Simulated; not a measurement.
**La-139 NMR of the central transition in LaNbO4**

Cell: a COD entry, ions relaxed with PBE at fixed cell.

Space group I4_1/a:1 (No. 88); a = 5.4001, c = 11.6661 Å.

```
site  Wyckoff  site symmetry       x       y       z
  La       4b           -4..  0.0000  0.0000  0.5000
  Nb       4a           -4..  0.0000  0.0000  0.0000
   O      16f              1  0.2449  0.1606  0.0859
```

One atom of each set is listed; the run and its k-mesh use a cell of 12 atoms with edges of 6.97, 6.97, 6.97 Å.

Computed with an electronic-structure code: DFT, r2SCAN, plane waves and PAW, scalar-relativistic, 500 eV cutoff, Γ-centred 5×5×5 k-points, Fermi–Dirac smearing 0.02 eV.

La-139 has I = 7/2 and Q = 206.0 mb (Pyykkö 2018); at 28.2 T its Larmor frequency is ν₀ = 170.9 MHz (from the bare nuclear moment; shielding lowers the observed one by a per cent or two). Only the quadrupole interaction is simulated: positions count from each site's isotropic chemical shift, and shift anisotropy, dipolar and J coupling are left out.

Simulated pattern of one La site (static powder, Gaussian broadening 2 kHz):

(offset (kHz), height): (-44.13, 0), (-42.31, 3), (-40.50, 67), (-38.69, 100), (-36.87, 63), (-35.06, 50), (-33.25, 42), (-31.43, 38), (-29.62, 35), (-27.80, 33), (-25.99, 31), (-24.18, 29), (-22.36, 29), (-20.55, 27), (-18.73, 27), (-16.92, 26), (-15.11, 26), (-13.29, 25), (-11.48, 25), (-9.66, 25), (-7.85, 24), (-6.04, 24), (-4.22, 24), (-2.41, 24), (-0.59, 23), (1.22, 19), (3.03, 19), (4.85, 20), (6.66, 21), (8.48, 22), (10.29, 23), (12.10, 24), (13.92, 27), (15.73, 30), (17.54, 35), (19.36, 44), (21.17, 71), (22.99, 47), (24.80, 2), (26.61, 0)

Task: Which |C_Q| and η does the pattern imply?

Result: The pattern spans 62.6 kHz before broadening and its centre of gravity is at -12.0 kHz, which fixes P_Q; the places of the horns and steps fix η. That gives P_Q = 28.4 MHz, |C_Q| = 28.4 MHz and η = 0.00. The sign of C_Q can't be read from the pattern.

An axis of threefold or higher order runs through La, so V_zz lies along it and η is zero.

Without spin–orbit coupling (the program notes it for La) the gradients can shift by some per cent, and by up to a factor of two, as the program warns.

Hardware: 1 thread of AMD EPYC 9R45 96-Core Processor (Zen 5) (x86_64; 44 cores open to the job, memory cap 2.5 GiB, no GPU), a shared host with a load of 0.7 a core. Wall time 21 s, CPU time 20 s, peak memory 1.3 GiB.
